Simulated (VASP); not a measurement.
# Ga2AsP (Cm) in VASP: settings compared

One crystal, Ga2AsP, is run at these levels: PBEsol, LDA; tasks: relaxation of cell and atoms.

Program: VASP 6.6.1. These are calculated values, not measurements. Logs are shortened: lines on timing, memory, paths and dates and some standing lists are left out, and cuts for length are marked.

## 1. The structure

It takes space group Cm (No. 8, monoclinic). The conventional cell has a = 13.135 Å, b = 3.960 Å, c = 6.860 Å, α = 90.00°, β = 100.02°, γ = 90.00°. Around Ga (site symmetry m) lie 3 As at 2.43 Å and 1 P at 2.43 Å. Ga (site symmetry m) is surrounded by 2 P at 2.43 Å and 2 As at 2.43 Å. Ga (site symmetry m) has 1 As at 2.43 Å and 3 P at 2.43 Å as nearest neighbours. Ga (site symmetry m) is surrounded by 2 As at 2.43 Å and 2 P at 2.43 Å. As (site symmetry m) has 4 Ga at 2.43 Å as nearest neighbours. As (site symmetry m) has 4 Ga at 2.43 Å as nearest neighbours. P (site symmetry m) is surrounded by 4 Ga at 2.43 Å. P (site symmetry m) has 4 Ga at 2.43 Å as nearest neighbours.

The cell comes from a database or a generator and needn't be the stable form of this composition.

## 2. Relaxation of cell and atoms, PBEsol

File INCAR:

```
SYSTEM = Ga2AsP
ALGO = Fast
EDIFF = 1E-7
EDIFFG = -0.01
ENCUT = 600
GGA = PS
IBRION = 2
ISIF = 3
ISMEAR = 0
LASPH = .TRUE.
LCHARG = .FALSE.
LREAL = .FALSE.
LWAVE = .FALSE.
NELM = 100
NSW = 40
PREC = Accurate
SIGMA = 0.02
```

File KPOINTS:

```
k-points
0
G
  2 2 1
  0 0 0
```

File POSCAR:

```
Ga2AsP
1.0
   -2.8004517700     -5.6009035400     -2.8004517700
   -5.6009035400      2.8004517700      2.8004517700
    0.0000000000      5.6009035400     -5.6009035400
Ga As P
8 4 4
Direct
    0.5000000000      0.2500000000      0.8750000000
    0.5000000000      0.2500000000      0.3750000000
    0.0000000000      0.0000000000      0.5000000000
    0.0000000000      0.0000000000      0.0000000000
    0.5000000000      0.7500000000      0.6250000000
    0.0000000000      0.5000000000      0.7500000000
    0.5000000000      0.7500000000      0.1250000000
    0.0000000000      0.5000000000      0.2500000000
    0.8750000000      0.3125000000      0.9687500000
    0.8750000000      0.3125000000      0.4687500000
    0.3750000000      0.0625000000      0.5937500000
    0.3750000000      0.0625000000      0.0937500000
    0.8750000000      0.8125000000      0.7187500000
    0.3750000000      0.5625000000      0.8437500000
    0.8750000000      0.8125000000      0.2187500000
    0.3750000000      0.5625000000      0.3437500000
```

Potentials or basis: VASP PAW PBE potentials, release 64 (Ga_d, As, P).

Run with:

```bash
$ cat potpaw_PBE.64/Ga_d/POTCAR potpaw_PBE.64/As/POTCAR potpaw_PBE.64/P/POTCAR > POTCAR
$ mpirun -np 8 vasp_std > vasp.out
```

OUTCAR:

```text
SYSTEM = Ga2AsP
   EDIFF = 1E-7
   EDIFFG = -0.01
   ENCUT = 600
   GGA = PS
   IBRION = 2
   ISIF = 3
   ISMEAR = 0
   LASPH = .TRUE.
   LREAL = .FALSE.
   NELM = 100
   NSW = 40
   PREC = Accurate

 ion  position               nearest neighbor table
   1  0.500  0.250  0.875-   9 2.43  11 2.43  12 2.43  14 2.43
   2  0.500  0.250  0.375-  10 2.43  11 2.43  12 2.43  16 2.43
   3  0.000  0.000  0.500-  10 2.43  11 2.43  13 2.43  15 2.43
   4  0.000  0.000  0.000-   9 2.43  12 2.43  13 2.43  15 2.43
   5  0.500  0.750  0.625-  11 2.43  13 2.43  14 2.43  16 2.43
   6  0.000  0.500  0.750-   9 2.43  10 2.43  13 2.43  14 2.43
[... 8 lines left out ...]
  15  0.875  0.812  0.219-   3 2.43   4 2.43   7 2.43   8 2.43
  16  0.375  0.562  0.344-   2 2.43   5 2.43   7 2.43   8 2.43

  LATTYP: Found a triclinic cell.
 ALAT       =     7.9208737478
 B/A-ratio  =     2.1794494718
 C/A-ratio  =     2.5000000000
 COS(alpha) =     0.0229415734
 COS(beta)  =     0.6000000000
 COS(gamma) =     0.8029550685

  Lattice vectors:

 A1 = (   0.0000000000,  -5.6009035400,   5.6009035400)
 A2 = (  -2.8004517700,  -2.8004517700,  16.8027106200)
 A3 = (  -0.0000000000, -19.6031623900,  -2.8004517700)

Analysis of symmetry for initial positions (statically):
=====================================================================
 Subroutine PRICEL returns following result:

  LATTYP: Found a base centered monoclinic cell.
 ALAT       =    13.1352831166
 B/A-ratio  =     0.3015113446
 C/A-ratio  =     0.5222329679
 COS(beta)  =    -0.1740776560

  Lattice vectors:

 A1 = (  -2.8004517700,  -2.8004517700,  -5.6009035400)
 A2 = (  -2.8004517700,  -5.6009035400,  -2.8004517700)
 A3 = (  -5.6009035400,   2.8004517700,   2.8004517700)

   2 primitive cells build up your supercell.

 Routine SETGRP: Setting up the symmetry group for a
 triclinic supercell.

 Subroutine GETGRP returns: Found  1 space group operations
 (whereof  1 operations were pure point group operations)
 out of a pool of  2 trial point group operations.

The static configuration has the point symmetry C_1 .

Analysis of symmetry for dynamics (positions and initial velocities):
=====================================================================
 Subroutine PRICEL returns following result:

  LATTYP: Found a base centered monoclinic cell.
[... 151 lines left out ...]
  volume/ion in A,a.u.               =      21.96       148.21
  Fermi-wavevector in a.u.,A,eV,Ry     =   1.215983  2.297875 20.117780  1.478615
  Thomas-Fermi vector in A             =   2.351352
   LORBIT       =      0    0 simple, 1 ext, 2 COOP (PROOUT), +10 PAW based schemes
   GGA     = PS    functional components
   LHFCALC =     F    Hartree Fock is set to
   AEXX    =    0.0000 exact exchange contribution
   IVDW    =     0    specifies the selected vdW correction
   LEPSILON=     F    determine dielectric tensor
   LRPA    =     F    only Hartree local field effects (RPA)
 conjugate gradient relaxation of ions
 non-spin polarized calculation
 RMM-DIIS sequential band-by-band and
 Gauss-broadening in eV      SIGMA  =   0.02
  energy-cutoff  :      600.00
  volume of cell :      351.40
 maximum number of plane-waves:     11754
 NGX is ok and might be reduce to    56
   NGX = 27   NGY = 27   NGZ = 31

--------------------------------------- Ionic step        1  -------------------------------------------

 number of electron     144.0000009 magnetization

 Free energy of the ion-electron system (eV)
  ---------------------------------------------------
  ext. energy  EPLUGINS =         0.00000000
  ---------------------------------------------------
  free energy    TOTEN  =       -72.10604807 eV

  energy without entropy =      -72.10604807  energy(sigma->0) =      -72.10604807

------------------------ aborting loop because EDIFF is reached ----------------------------------------

  FORCE on cell =-STRESS in cart. coord.  units (eV):
  Direction    XX          YY          ZZ          XY          YZ          ZX
  --------------------------------------------------------------------------------------
  -------------------------------------------------------------------------------------
  Total       -7.2598876      0.6181351      0.6203661     -0.9767636     -7.6340003     -0.9753877
  in kB      -33.1006258      2.8183163      2.8284882     -4.4534416    -34.8063500     -4.4471684
  external PRESSURE =      -9.1512738 kB  Pullay stress =       0.0000000 kB
[... 131 lines left out ...]
  FREE ENERGIE OF THE ION-ELECTRON SYSTEM (eV)
  ---------------------------------------------------
  free  energy   TOTEN  =       -72.4977030214 eV

  energy  without entropy=      -72.4977030214  energy(sigma->0) =      -72.49770302

[... ionic steps 4 to 13 ...]

--------------------------------------- Ionic step       14  -------------------------------------------

 number of electron     144.0000003 magnetization

------------------------ aborting loop because EDIFF is reached ----------------------------------------
[... 95 lines left out ...]
--------------------------------------- Ionic step       16  -------------------------------------------

 number of electron     144.0000001 magnetization

 Free energy of the ion-electron system (eV)
  ---------------------------------------------------
  ext. energy  EPLUGINS =         0.00000000
  ---------------------------------------------------
  free energy    TOTEN  =       -72.66676020 eV

  energy without entropy =      -72.66676020  energy(sigma->0) =      -72.66676020

 E-fermi :   4.4084     XC(G=0):  -9.8378

 val. band max:        4.3046730041   @ k =   0.0000   0.0000   0.0000
 cond. band min:       4.8460370590   @ k =   0.0000   0.0000   0.0000
 fundamental gap:      0.5413640549
 Fermi energy:         4.4084395184

 k-point     1 :       0.0000    0.0000    0.0000
  band No.  band energies     occupation
      1     -10.6805      2.00000
      2     -10.6775      2.00000
      3     -10.6657      2.00000
      4     -10.6579      2.00000
      5     -10.6521      2.00000
      6     -10.6520      2.00000
[... 337 lines left out ...]
     83       7.7634      0.00000
     84       8.4587      0.00000
 [bands above 84 left out]

------------------------ aborting loop because EDIFF is reached ----------------------------------------

  FORCE on cell =-STRESS in cart. coord.  units (eV):
  Direction    XX          YY          ZZ          XY          YZ          ZX
  --------------------------------------------------------------------------------------
  -------------------------------------------------------------------------------------
  Total        0.1370809      0.0320958      0.0316541     -0.0389820     -0.0046765     -0.0391607
  in kB        0.6360761      0.1489293      0.1468799     -0.1808826     -0.0216999     -0.1817115
  external PRESSURE =       0.3106284 kB  Pullay stress =       0.0000000 kB
[... 31 lines left out ...]
  FREE ENERGIE OF THE ION-ELECTRON SYSTEM (eV)
  ---------------------------------------------------
  free  energy   TOTEN  =       -72.6667602000 eV

  energy  without entropy=      -72.6667602000  energy(sigma->0) =      -72.66676020

 reached required accuracy - stopping structural energy minimisation
```

It took 13 min on 8 MPI ranks of AMD EPYC 7R43 (Zen 3), shared host; peak memory 0.2 GiB.

What came out:

```yaml
Free_energy: -72.6668 eV
Relaxed_volume: 21.58 Å³/atom
Relaxed_cell: a = 6.741 Å, b = 6.634 Å, c = 8.300 Å, α = 90.00°, β = 107.93°, γ = 101.49°
Space_group_after_relaxing_to_0.05_Å: Cm (No. 8)
Energy_gained_by_relaxing: 35.0 meV/atom
Ionic_steps: 16
Pressure_after_relaxing: 0.0 GPa
Largest_force_after_relaxing: 0.008 eV/Å
Band_gap_on_the_k_mesh: 0.54 eV
```

Forces in eV/Å, atoms in the order of the input:
```
Ga   0.000 -0.002 -0.002
Ga   0.000 -0.002 -0.002
Ga   0.004 -0.002 -0.002
Ga   0.004 -0.002 -0.002
Ga  -0.003 -0.004 -0.004
Ga  -0.005 -0.002 -0.002
Ga  -0.003 -0.004 -0.004
Ga  -0.005 -0.002 -0.002
As   0.000  0.004  0.003
As   0.000  0.004  0.003
As   0.004  0.005  0.005
As   0.004  0.005  0.005
P    0.000  0.000  0.000
P   -0.001  0.002  0.002
P    0.000  0.000  0.000
P   -0.001  0.002  0.002
```

The path:
```csv
step,energy change (eV),largest force (eV/Å),pressure (GPa),volume (Å³)
1,0.0000,0.8511,-0.92,351.40
2,-0.3894,0.6563,0.51,344.81
3,-0.3917,0.6709,0.66,344.21
4,-0.5312,0.2735,-0.12,346.66
5,-0.5409,0.2551,-0.37,347.51
6,-0.5554,0.1075,0.06,345.20
7,-0.5554,0.1074,0.06,345.24
8,-0.5591,0.0427,0.08,345.11
9,-0.5592,0.0485,0.08,345.09
10,-0.5598,0.0281,-0.03,345.66
11,-0.5598,0.0262,-0.10,345.99
12,-0.5602,0.0241,-0.09,345.88
13,-0.5604,0.0279,-0.07,345.77
14,-0.5604,0.0361,-0.03,345.57
15,-0.5605,0.0317,-0.05,345.68
16,-0.5607,0.0079,0.03,345.29
```

Final structure:
```
Ga As P
1.0
    -2.63589   -5.60148   -2.66719
    -5.34273    2.78054    2.78053
    -0.00002    5.86863   -5.86865
Ga As P
8 4 4
Cartesian
  -2.6612 3.0719 -5.7309
  -2.6612 0.1376 -2.7965
  -7.8903 0.1265 -2.8076
  -7.8903 3.0609 -5.7419
  -5.2847 2.9134 -2.9554
  -2.7262 5.7811 -3.0221
  -5.2846 -0.0209 -0.0210
  -2.7262 2.8467 -0.0878
  -4.0131 1.6524 -7.1508
  -4.0130 -1.2819 -4.2164
  -1.3137 1.5555 -4.3131
  -1.3136 -1.3788 -1.3787
  -6.6422 1.5728 -4.2957
  -4.0370 4.4152 -4.3879
  -6.6422 -1.3615 -1.3614
  -4.0370 1.4809 -1.4536
```

Levels at points of the mesh, in eV from the valence-band top:
```
           k point  band 68  band 69  band 70  band 71  band 72  band 73  band 74  band 75  band 76  band 77
(0.00, 0.00, 0.00)    -1.65    -1.19    -0.36    -0.12     0.00     0.54     0.73     1.42     1.45     3.18
(0.50, 0.00, 0.00)    -1.16    -1.12    -1.07    -0.75    -0.73     0.56     0.67     1.15     1.18     1.49
(0.00, 0.50, 0.00)    -1.50    -1.41    -1.31    -1.20    -0.92     1.29     1.36     1.36     1.69     1.72
(0.50, 0.50, 0.00)    -1.88    -1.38    -1.31    -1.02    -0.92     1.26     1.29     1.36     1.47     1.69
```

Caveat: the k mesh is coarse (spacing up to 0.83 Å⁻¹), so the values aren't converged; the PAW data sets were made with another functional, which shifts forces and pressure a little; an odd mesh through Γ misses points on the zone boundary, where band edges often lie. PBEsol gaps usually lie below the measured ones, often by a third to a half.

## 3. Relaxation of cell and atoms, LDA

File INCAR:

```
SYSTEM = Ga2AsP
PREC = Accurate ; ENCUT = 300
EDIFF = 1E-7 ; ISMEAR = 0
SIGMA = 0.02 ; LREAL = .False.
LASPH = .True. ; NELM = 80
ALGO = Normal ; ISIF = 3
LWAVE = .False. ; LCHARG = .False.
GGA = CA ; IBRION = 2
NSW = 60 ; EDIFFG = -0.005
KPAR = 2
```

File KPOINTS:

```
regular mesh
0
Gamma
  2 2 2
  0 0 0
```

POSCAR is that of step 2.

Potentials or basis: VASP PAW LDA potentials, release 64 (Ga_d, As, P).

Run with:

```bash
$ cat potpaw_LDA.64/Ga_d/POTCAR potpaw_LDA.64/As/POTCAR potpaw_LDA.64/P/POTCAR > POTCAR
$ mpirun -np 8 vasp_std > vasp.out
```

It took 5.4 min on 8 MPI ranks of Intel Xeon Platinum 8488C (Sapphire Rapids), shared host; peak memory 0.2 GiB.

The run converged, but some of its settings lie outside the range that counts as converged, so its numbers aren't taken as properties of the crystal.

Results:

```
Free energy                            : -79.9015 eV
Relaxed volume                         : 20.75 Å³/atom
Relaxed cell                           : a = 6.723 Å, b = 6.704 Å, c = 7.822 Å, α = 89.98°, β = 106.87°, γ = 99.77°
Space group after relaxing (to 0.05 Å) : Cm (No. 8)
Energy gained by relaxing              : 27.8 meV/atom
Ionic steps                            : 18
Largest force after relaxing           : 0.004 eV/Å
Band gap on the k mesh                 : 1.17 eV
```

Caveat: the k mesh is coarse (spacing up to 0.49 Å⁻¹), so the values aren't converged; the cutoff is under 1.25 times the usual one of these potentials, so pressure, stress and relaxed cells hold a basis-set (Pulay) error.
